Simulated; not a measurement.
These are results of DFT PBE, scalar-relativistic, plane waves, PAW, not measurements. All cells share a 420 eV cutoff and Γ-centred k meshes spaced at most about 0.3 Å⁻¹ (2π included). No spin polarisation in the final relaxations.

Temperature and zero-point effects are left out.

Two forms of AlAs were relaxed alike.

A.

Space group Pbcn (No. 60). a = 7.401 Å, b = 8.151 Å, c = 7.060 Å, α = 90.00°, β = 90.00°, γ = 90.00°
```tsv
atom	site	symmetry	x	y	z
Al	8d	1	0.8528	0.1386	0.4240
As	8d	1	0.1920	0.8667	0.9246
```

B.

Space group F-43m (No. 216). a = 10.726 Å, b = 10.726 Å, c = 10.726 Å, α = 90.00°, β = 90.00°, γ = 90.00°
| atom | site | symmetry | x | y | z |
| --- | --- | --- | --- | --- | --- |
| Al | 4c | -43m | 0.2500 | 0.2500 | 0.2500 |
| Al | 16e | .3m | 0.3871 | 0.3871 | 0.8871 |
| As | 16e | .3m | 0.1202 | 0.3798 | 0.3798 |
| As | 4d | -43m | 0.2500 | 0.2500 | 0.7500 |

**Question.** Which would you expect to be lower, and how large is the difference?

**Answer.** A is lower, by 77 meV/atom. A has space group Pbcn (No. 60), 26.6 Å³/atom and a gap of 1.74 eV on its mesh; B has space group F-43m (No. 216), 30.9 Å³/atom and a gap of 1.03 eV. The denser one is the lower, and pressure would at first widen the difference. In A, Al is surrounded by 4 As at 2.45–2.51 Å; As has 4 Al at 2.45–2.51 Å. In B, around Al on a site of symmetry -43m lie 4 As at 2.41 Å; Al on a site of symmetry 3m is surrounded by 4 As at 2.50–2.55 Å; As on a site of symmetry 3m has 4 Al at 2.41–2.50 Å; 1 more site not described. Both come from invented guesses. The part of the Crystallography Open Database at hand lists AlAs in space group No. 216; sharing a group (F-43m) doesn't make a cell the listed structure.

Kohn–Sham gaps at this level usually fall short of measured ones. Cells relaxed within their symmetry can be saddle points.

Time and hardware: of two of the runs behind this (PBE cell relaxation; inputs of 10 to 16 atoms), the shorter took 1.9 min of wall time and the longer 10 min, on one thread of Arm Neoverse V1. Launch command: `dft run input.yaml --threads 1 --pin off --max-ram 2560MiB --backend cpu --events-out ev --progress --plain --runs-dir out`. The hosts were shared, so the times are rough. The program was a development build.
